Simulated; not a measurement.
Level of theory: DFT PBE, scalar-relativistic, plane waves, PAW. All cells share a 420 eV cutoff and Γ-centred k meshes spaced at most about 0.3 Å⁻¹ (about 0.25 or finer for metals, 2π included). No spin polarisation.

Temperature and zero-point effects are left out.

Two forms of Zr₃Ti were relaxed alike.

A.

```yaml
crystal:
  lattice:
    - [4.43314, 0.00000, 0.00000]
    - [0.00000, 4.43314, 0.00000]
    - [0.00000, 0.00000, 4.43314]
  atoms:
    - { symbol: Zr, position: [0.00000, 0.50000, 0.50000] }
    - { symbol: Zr, position: [0.50000, 0.00000, 0.50000] }
    - { symbol: Zr, position: [0.50000, 0.50000, 0.00000] }
    - { symbol: Ti, position: [0.00000, 0.00000, 0.00000] }
```

B.

```yaml
crystal:
  lattice:
    - [-2.21047, 2.21047, 4.44876]
    - [2.21047, -2.21047, 4.44876]
    - [2.21047, 2.21047, -4.44876]
  atoms:
    - { symbol: Zr, position: [0.50000, 0.50000, 0.00000] }
    - { symbol: Zr, position: [0.25000, 0.75000, 0.50000] }
    - { symbol: Zr, position: [0.75000, 0.25000, 0.50000] }
    - { symbol: Ti, position: [0.00000, 0.00000, 0.00000] }
```

Problem. Which arrangement of the elements on these sites is preferred, and by what margin?

Solution. They are level within the accuracy (1 meV/atom apart, with B the lower in these runs). The two share one framework of sites and differ in which element sits where. A has the Cu3Au (L1_2) type, space group Pm-3m (No. 221), 21.8 Å³/atom and no gap on its mesh; B has the TiAl3 (D0_22) type, space group I4/mmm (No. 139), 21.7 Å³/atom and no gap. Counting all near atoms (those within 1.25 times the shortest distance at each site), A and B both have Zr 12, Ti 12. Even the lower one lies +0.07 eV/atom against the reference forms of the elements (uncorrected), so neither is stable at this level. Both come from invented guesses.

The k mesh leaves some 4 meV/atom of noise in the energy of each metallic cell. Cells relaxed within their symmetry can be saddle points.
